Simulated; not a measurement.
# AlAs: a single-point run

Aim: a sound single-point run of AlAs. The structure is shown as the input types it. The cell is built on a prototype (NiAs type) and needn't be the phase found in nature.

Program: an electronic-structure code. Level of theory: density functional or hybrid calculation with the settings of its input, plane waves (as first typed). These are calculated values, not measurements.

1 further run of the same task is left out (it didn't finish).

### 1 Starting point

Symmetry: P6_3/mmc, No. 194, hexagonal system. Conventional cell: a = 3.758 Å, b = 3.758 Å, c = 5.907 Å, α = 90.00°, β = 90.00°, γ = 120.00°. Around Al (site symmetry -3m) lie 6 As at 2.62 Å and 2 Al at 2.95 Å. As (site symmetry -6m2) is surrounded by 6 Al at 2.62 Å.

Coordinates:

```cif
data_structure
_symmetry_space_group_name_H-M 'P6_3/mmc'
_symmetry_Int_Tables_number 194
_cell_length_a 3.7580
_cell_length_b 3.7580
_cell_length_c 5.9069
_cell_angle_alpha 90.000
_cell_angle_beta 90.000
_cell_angle_gamma 120.000
_cell_volume 72.24
loop_
_atom_site_label
_atom_site_type_symbol
_atom_site_symmetry_multiplicity
_atom_site_Wyckoff_symbol
_atom_site_fract_x
_atom_site_fract_y
_atom_site_fract_z
_atom_site_occupancy
Al1 Al 2 a 0.00000 0.00000 0.00000 1
As1 As 2 c 0.33333 0.66667 0.25000 1
```

### 2 The run

Input file input.yaml:

```yaml
crystal:
  lattice:
    - [3.7579708945, 0.0, 0.0]
    - [-1.8789854473, 3.2544982613, 0.0]
    - [0.0, 0.0, 5.9068880427]
  atoms:
    - { symbol: Al, position: [0.0, 0.0, 0.0] }
    - { symbol: Al, position: [0.0, 0.0, 0.5] }
    - { symbol: As, position: [0.3333333333, 0.6666666667, 0.25] }
    - { symbol: As, position: [0.6666666667, 0.3333333333, 0.75] }
kpoints:
  mp_grid: { grid: [6, 6, 4] }
hamiltonian:
  xc: r2scan
scf:
  occupations: { method: gaussian, width: 1.5 }
  n_extra_bands: 5
output:
  forces: true
  stress: true
  eigenvalues: true
```

Command:

```
$ dft run input.yaml --threads 4 --pin off --max-ram 3686MiB --backend cpu --events-out ev --progress --plain --runs-dir out
```

**Question.** How will this run end, and is anything wrong with its input?

The run converged and reported no error. Convergence says nothing about whether the input makes sense.

In the input, scf.occupations.method is gaussian; scf.occupations.width is 1.5. Occupations are smeared over electronvolts, wider than many features of the bands.

The test: set scf.occupations.method to fermi_dirac and scf.occupations.width to 0.02.

Of two timed runs behind this (inputs of 4 atoms), the shorter took 1.8 s of wall time and the longer 2.3 s, on 4 threads of Arm Neoverse V1. For example: r2SCAN single point, 1.8 s. The hosts were shared, and the program was a development build.
